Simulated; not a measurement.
Theory: DFT PBE, scalar-relativistic, plane waves, PAW. Cutoff 420 eV, Γ-centred meshes of about 0.25 Å⁻¹ or finer for metals and 0.3 Å⁻¹ for insulators (2π included), Gaussian smearing. These runs have no spin polarisation.

These are static total energies at zero pressure.

Compare these two cells of Cu2PbS4, each relaxed at this level.

A. Space group P-3m1 (No. 164), trigonal, a = 3.951 Å, c = 11.149 Å. Cu is surrounded by 3 S at 2.30 Å and 1 Cu at 2.60 Å; around Pb lie 6 S at 2.93 Å; S on its first site is surrounded by 1 S at 2.17 Å and 3 Pb at 2.93 Å; S on its second site has 1 S at 2.17 Å and 3 Cu at 2.30 Å.

B. Space group P4mm (No. 99), tetragonal, a = 3.392 Å, c = 13.145 Å. Cu on its first site has 4 S at 2.41 Å and 1 Pb at 3.09 Å; around Cu on its second site lie 1 S at 2.26 Å and 4 S at 2.53 Å; around Pb lie 4 S at 2.81 Å, 1 Cu at 3.09 Å and 4 Pb at 3.39 Å; S on its first site has 1 Cu at 2.26 Å and 4 Pb at 2.81 Å; around S on its second site lies 1 S at 1.98 Å; 2 more sites not described.

**Question.** Which would you expect to be lower, and how large is the difference?

**Answer.** A is lower, by 39 meV/atom. A has space group P-3m1 (No. 164), 21.5 Å³/atom and no gap on its mesh; B has space group P4mm (No. 99), 21.6 Å³/atom and no gap. Counting S atoms around Cu and Pb (those within 1.25 times the shortest such distance or 1.15 times the sum of covalent radii, 1.27 where that leaves under three; a plus sign parts nearer from farther groups; a slash parts the counts of unlike sites), A has Cu 3, Pb 6 and B has Cu 4/1+4, Pb 4. A and B both hold S–S pairs. Both come from trial cells of a structure search, whose lowest cell (P-42m, 22.3 Å³/atom) lies 18 meV/atom below the lower of the two.

No dispersion correction is applied, so the spacing and binding between layers, chains or molecules are poorly described (P4mm), and this can change margins and order among such cells. Spin–orbit coupling, which can matter for Pb, is left out. No Hubbard U is applied to the 3d shell of Cu. With atoms moved at random, A went lower on a coarse mesh, which no converged run confirmed. Other cells relaxed within their symmetry can be saddle points. Some types were kept out of the candidates beforehand, so the set may lack a known form.

Timing: 3 of the runs behind this (PBE cell relaxation; inputs of 7 atoms) took 51 s to 3.2 min of wall time each, on one thread of AMD EPYC 9R45 (Zen 5). Launch command: `dft run input.yaml --threads 1 --pin off --max-ram 2560MiB --backend cpu --events-out ev --progress --plain --runs-dir out`. The hosts were shared, and the program was a development build.
